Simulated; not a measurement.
**Quadrupolar parameters in Zr₃N₄ under strain**

The cell is a structure deposited in the COD, relaxed with PBE at fixed cell and then changed (z stretched by 1 %, ions relaxed).

```
CELL_PARAMETERS angstrom
-3.37000 3.37000 3.40370
3.37000 -3.37000 3.40370
3.37000 3.37000 -3.40370
ATOMIC_POSITIONS crystal
Zr 0.25000 0.62621 0.37621
Zr 0.37379 0.25000 0.62379
Zr 0.75000 0.87379 0.12379
Zr 0.12621 0.75000 0.87621
Zr 0.62500 0.37500 0.25000
Zr 0.87500 0.12500 0.75000
N 0.13619 0.13677 0.13679
N 0.86323 0.50002 0.99942
N 0.49998 0.99940 0.36321
N 0.00060 0.86381 0.50058
N 0.36381 0.50060 0.00058
N 0.63677 0.63619 0.63679
N 0.00002 0.36323 0.49942
N 0.49940 0.99998 0.86321
```

Atoms are numbered from 1 in the order listed; like atoms form one site, named after its first atom.

Method: Kohn–Sham DFT, PBE, plane waves and PAW, scalar-relativistic, 420 eV cutoff, Γ-centred 6×6×6 k-points, Fermi–Dirac smearing 0.02 eV.

Conventions: |V_zz| ≥ |V_yy| ≥ |V_xx|, η = (V_xx − V_yy)/V_zz, C_Q = eQV_zz/h. Directions are in the Cartesian axes of the cell vectors above, for the atom listed; none is given where the gradient is under 0.02 or η is above 0.95.

**Question.** Which values are expected at the nuclei?

**Answer.** 

```csv
site,first atom,first shell,V_zz (10²¹ V/m²),η,"direction of V_zz (x, y, z)"
Zr1,1,8 N at 2.23–2.46 Å,9.68,0.16,1.00 0.00 0.00
Zr5,5,8 N at 2.23–2.47 Å,11.19,0.00,0.00 0.00 1.00
N,7,6 Zr at 2.23–2.47 Å,0.63,0.23,0.53 0.47 0.71
```

An axis of threefold or higher order runs through Zr5, so V_zz lies along it and η is zero.

Without spin–orbit coupling (the program notes it for Zr) the gradients can shift by some per cent, and by up to a factor of two, as the program warns. With a gap of 0.7 eV on this mesh, small gradients can still move by 0.1 × 10²¹ V/m² or more as the k-mesh gets denser.

Run time: the run behind this (14 atoms in its input) took 33 s of wall time on 4 threads of Intel Xeon Platinum 8259CL (Skylake/Cascade Lake), with a peak memory of 0.86 GiB. The command was `dft run input.yaml --threads 4 --pin off --max-ram 8192MiB --backend cpu --events-out ev --progress --plain --runs-dir out`. The host was shared with other jobs. The program was a development build.
